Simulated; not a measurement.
An ordered 4-atom cell of InGaN2 on the zincblende lattice (P-4m2), relaxed with r2SCAN: 6 runs, each a calculation of independent-particle optics. It is tetragonal, P-4m2 (No. 115); a = 3.340 Å, c = 4.792 Å in the conventional setting, 13.36 Å³ an atom. Ga is surrounded by 4 N at 1.97 Å; N is surrounded by 2 Ga at 1.97 Å and 2 In at 2.14 Å; In is surrounded by 4 N at 2.14 Å. All values are calculated for a non-magnetic cell, which may be hypothetical.

```xyz
4
Lattice="3.3400 0.0000 0.0000 0.0000 3.3400 0.0000 0.0000 0.0000 4.7918" Properties=species:S:1:pos:R:3 pbc="T T T"
Ga    0.0000    0.0000    0.0000
N     0.0000    1.6700    1.0536
In    1.6700    1.6700    2.3959
N     1.6700    0.0000    3.7382
```

On meshes this coarse, single peaks can be features of the mesh. No local fields, no excitons; the zone sum runs over the cells of the mesh, and ε∞ includes the bands left out of the spectrum. Up to four peaks are listed, those above 15 % of the tallest and inside the complete range; the four can differ from row to row. Rows marked drawn have settings drawn at random (some not listed).

```csv
functional,k mesh,broadening (eV),scissors (eV),range (eV),settings,direct gap on the mesh before scissors (eV),ε∞ xx,ε∞ yy,ε∞ zz,complete up to (eV),tallest peaks of mean ε₂ (eV)
PBE,6×6×4,0.1,0.00,0–12,chosen,0.32,9.00,9.00,8.14,12.0,5.65 6.35 8.40 10.55
r2SCAN,6×6×4,0.1,0.00,0–12,chosen,0.64,7.18,7.18,6.96,12.0,6.10 6.85 9.05 11.25
PBE,6×6×4,0.1,1.06 (to HSE06),0–12,chosen,0.32,6.75,6.75,6.59,12.0,6.70 7.45 9.50 11.65
r2SCAN,6×6×4,0.15,1.50,0–6,drawn,0.64,5.57,5.57,5.58,6.0,none
PBEsol,6×6×4,0.03,0.00,0–20,drawn,0.27,9.48,9.48,8.38,20.0,5.50 6.30 8.40 10.50
r2SCAN,4×4×4,0.05,0.00,0–30,drawn,0.63,7.20,7.20,6.98,30.0,6.85 9.05 9.45 11.20
```

Spin-orbit coupling is left out, which matters wherever the heavy atoms make up the band edges.

Cost: 6 timed runs behind this (inputs of 4 atoms) needed 21 s to 1.8 min of wall time each (median 34 s), on 4 threads of Arm Neoverse V1. Launch command: `dft run input.yaml --threads 4 --pin off --max-ram 3686MiB --backend cpu --events-out ev --progress --plain --runs-dir out`. The hosts were shared, so the times are rough. The program was a development build.
